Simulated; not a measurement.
**6 guesses for Hf5H2 and where they end**

All numbers below come from an electronic-structure code, DFT PBE, scalar-relativistic, plane waves, PAW. All cells share a 420 eV cutoff and Γ-centred k meshes spaced about 0.3 Å⁻¹ or finer (0.25 for metals, 2π included). No spin polarisation in the final relaxations.

Each guess was relaxed in cell and atoms at zero pressure, within the symmetry of its start. Temperature and zero-point effects are left out. Coordination counts Hf atoms around H (those within 1.25 times the shortest such distance or 1.15 times the sum of covalent radii).

| guess | made from | start group | V start (Å³/atom) | end group | V end (Å³/atom) | coordination at the end | gap on mesh (eV) | E over the lowest end (meV/atom) |
| --- | --- | --- | --- | --- | --- | --- | --- | --- |
| 1 | a cell proposed by chemical analogy | P-3m1 | 15.5 | P-3m1 | 17.0 | H 4 | 0 | 0 |
| 2 | a cell proposed by chemical analogy | P6_3/mmc | 15.5 | P6_3/mmc | 17.0 | H 4 | 0 | 42 |
| 3 | a cell proposed by chemical analogy | P6_3/mmc | 15.5 | ? | ? | ? | ? | ? |
| 4 | a cell proposed by chemical analogy | P-3m1 | 15.5 | P-3m1 | 16.8 | H 4 | 0 | 20 |
| 5 | a cell proposed by chemical analogy | I4/m | 15.6 | I4/m | 17.0 | H 4 | 0 | 32 |
| 6 | a cell proposed by chemical analogy | I4/mmm | 15.5 | I4/mmm | 16.9 | H 4 | 0 | 6 |

Guess 3 as it starts:

```
CELL_PARAMETERS angstrom
3.15000 0.00000 0.00000
-1.57500 2.72798 0.00000
0.00000 0.00000 25.20000
ATOMIC_POSITIONS crystal
Hf 0.33333 0.66667 0.05000
Hf 0.66667 0.33333 0.15000
Hf 0.33333 0.66667 0.45000
Hf 0.66667 0.33333 0.35000
Hf 0.33333 0.66667 0.25000
Hf 0.66667 0.33333 0.95000
Hf 0.33333 0.66667 0.85000
Hf 0.66667 0.33333 0.55000
Hf 0.33333 0.66667 0.65000
Hf 0.66667 0.33333 0.75000
H 0.00000 0.00000 0.10000
H 0.00000 0.00000 0.40000
H 0.00000 0.00000 0.90000
H 0.00000 0.00000 0.60000
```

Q: Fill in the missing row: what does this guess relax into, and where does it rank?

A: It ends in space group P6_3/mmc (No. 194), with a = 3.212 Å, c = 25.870 Å, 16.5 Å³/atom and no gap. It lies 92 meV/atom over the lowest end, above guess 2 and so the highest of the set. Counting Hf atoms around H, this end has H 6 and the lowest (guess 1) has H 4.

```cif
data_structure
_symmetry_space_group_name_H-M 'P6_3/mmc'
_symmetry_Int_Tables_number 194
_cell_length_a 3.2124
_cell_length_b 3.2124
_cell_length_c 25.8700
_cell_angle_alpha 90.000
_cell_angle_beta 90.000
_cell_angle_gamma 120.000
_cell_volume 231.20
loop_
_atom_site_label
_atom_site_type_symbol
_atom_site_symmetry_multiplicity
_atom_site_Wyckoff_symbol
_atom_site_fract_x
_atom_site_fract_y
_atom_site_fract_z
_atom_site_occupancy
Hf1 Hf 4 f 0.33333 0.66667 0.04842 1
Hf2 Hf 4 f 0.66667 0.33333 0.15191 1
Hf3 Hf 2 c 0.33333 0.66667 0.25000 1
H1 H 4 e 0.00000 0.00000 0.10127 1
```

Energies over the elements count from the elements' standard structures at the same level (H₂ as a molecule), with no fitted energy shifts.

Q: Is the lowest end bound against the elements?

A: Yes: its formation energy is −0.16 eV/atom. It lies below the elements, which doesn't yet make it stable against other compounds or structures.

The k mesh leaves some 4 meV/atom of noise in the energy of each metallic cell. These runs have no spin–orbit coupling, which can matter for Hf. With hydrogen, zero-point motion can shift formation energies by some tens of meV/atom. Cells relaxed within their symmetry can be saddle points. A lower structure may well exist outside this small set. Some structure types and database cells were kept out of the candidates from the start, so a known form may be missing.

Cost: 12 of the runs behind this (PBE cell relaxation; inputs of 7 to 14 atoms) took 26 s to 8.4 min of wall time each (median 91 s), on one thread of Intel Xeon 6975P-C (Granite Rapids). Launch command: `dft run input.yaml --threads 1 --pin off --max-ram 2560MiB --backend cpu --events-out ev --progress --plain --runs-dir out`. The hosts were shared with other jobs. The program was a development build.
